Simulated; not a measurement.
Computed with an electronic-structure code, DFT PBE, scalar-relativistic, plane waves, PAW. All cells share a 420 eV cutoff and Γ-centred k meshes spaced at most about 0.3 Å⁻¹ (about 0.25 or finer for metals, 2π included). No spin polarisation.

All energies are static (0 K, no zero-point motion).

Task: Order these relaxed structures of AlB2P3 by energy, lowest first, with the energy over the lowest of them.
1.

```
CELL_PARAMETERS angstrom
4.23330 0.00000 0.00000
-2.11665 3.66614 0.00000
0.00000 0.00000 4.90345
ATOMIC_POSITIONS crystal
Al 0.00000 0.00000 0.16292
B 0.33333 0.66667 0.09976
B 0.66667 0.33333 0.09976
P 0.00000 0.00000 0.64666
P 0.33333 0.66667 0.69537
P 0.66667 0.33333 0.69537
```

2.

```
CELL_PARAMETERS angstrom
3.41537 0.00000 0.00000
-1.70768 2.95779 0.00000
0.00000 0.00000 8.64960
ATOMIC_POSITIONS crystal
Al 0.00000 0.00000 0.33739
B 0.33333 0.66667 0.98544
B 0.66667 0.33333 0.68598
P 0.33333 0.66667 0.21382
P 0.00000 0.00000 0.61345
P 0.66667 0.33333 0.91391
```

3.

```
CELL_PARAMETERS angstrom
3.39667 0.00000 0.00000
-1.69833 2.94160 0.00000
0.00000 0.00000 17.44823
ATOMIC_POSITIONS crystal
Al 0.66667 0.33333 0.50239
Al 0.33333 0.66667 0.00239
B 0.66667 0.33333 0.17579
B 0.66667 0.33333 0.82673
B 0.33333 0.66667 0.32673
B 0.33333 0.66667 0.67579
P 0.66667 0.33333 0.29056
P 0.66667 0.33333 0.63934
P 0.66667 0.33333 0.94019
P 0.33333 0.66667 0.13934
P 0.33333 0.66667 0.44019
P 0.33333 0.66667 0.79056
```

Result: 2 (0 meV/atom), 3 (13 meV/atom), 1 (943 meV/atom). Forms: cell 2 P3m1; cell 3 P6_3mc; cell 1 P6mm. Cell 1 holds P–P nets (shortest 2.44 Å) (bonds between like non-metal atoms; other contacts aren't counted). All come from invented guesses. Shaken at random and relaxed again, cell 2 came back. The lowest form computed isn't among them: it has Al and B ordered on zinc blende sites, space group I-4m2 (No. 119), 14.5 Å³/atom and lies 42 meV/atom below the best shown.

The k mesh leaves some 4 meV/atom of noise in the energy of each metallic cell. Cells without such a test can be saddle points. Some candidate types were left out of the draw beforehand, so a known form may be missing.
